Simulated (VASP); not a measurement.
# BAs: molecular dynamics with the cell free or held by constraints

BAs, F-43m (no. 216), 8 atoms in the cell. PBE, constrained or biased molecular dynamics; PAW potentials As, B (PBE set).

| Held coordinates | Spread of the volume (Å³) | Time (s) |
|---|---|---|
| none | 1.12 | 79 |
| volume held, shape free | 0.00 | 68 |
| angles held, lengths free | 0.87 | 69 |
| lengths in step, angles held | 1.22 | 66 |

Limits: each run has its own random start, so only a spread that vanishes tells of a constraint; the run is only 0.12 ps long, so its averages are rough.

## Input of the first row

INCAR:
```
SYSTEM = BAs
PREC = Normal ; EDIFF = 1E-5
LREAL = .FALSE. ; ALGO = Normal
NELMIN = 4 ; ISYM = 0
LWAVE = .FALSE. ; LCHARG = .FALSE.
IBRION = 0 ; ISIF = 3
TEBEG = 500 ; POTIM = 2.0
RANDOM_SEED = 487481 0 0 ; ENCUT = 440
ISMEAR = 0 ; SIGMA = 0.05
MDALGO = 3 ; LANGEVIN_GAMMA = 10 10
LANGEVIN_GAMMA_L = 10 ; PMASS = 1000
NSW = 60
```

KPOINTS:
```
k-points
0
Gamma
  3 3 3
```

POSCAR:
```
BAs
1.0
    4.7770000000      0.0000000000      0.0000000000
    0.0000000000      4.7770000000      0.0000000000
    0.0000000000      0.0000000000      4.7770000000
As B
4 4
Direct
    0.2500000000      0.2500000000      0.2500000000
    0.2500000000      0.7500000000      0.7500000000
    0.7500000000      0.2500000000      0.7500000000
    0.7500000000      0.7500000000      0.2500000000
    0.0000000000      0.0000000000      0.0000000000
    0.0000000000      0.5000000000      0.5000000000
    0.5000000000      0.0000000000      0.5000000000
    0.5000000000      0.5000000000      0.0000000000
```

Commands:
```
cat potpaw_PBE.64/As/POTCAR potpaw_PBE.64/B/POTCAR > POTCAR
mpirun -np 4 vasp_std > vasp.out
```

ICONST of row 4:
```
LA 1 2 0
LA 1 3 0
LA 2 3 0
LR 1 0
LR 2 0
LR 3 0
S 1.0 0.0 0.0 0.0 0.0 0.0 0
S 0.0 1.0 0.0 0.0 0.0 0.0 0
S 0.0 0.0 1.0 0.0 0.0 0.0 0
S 0 0 0 1 -1 0 0
S 0 0 0 1 0 -1 0
```

VASP 6.6.1 took 79 s on 4 cores (Intel Xeon 6975P-C (Granite Rapids)), a shared host.
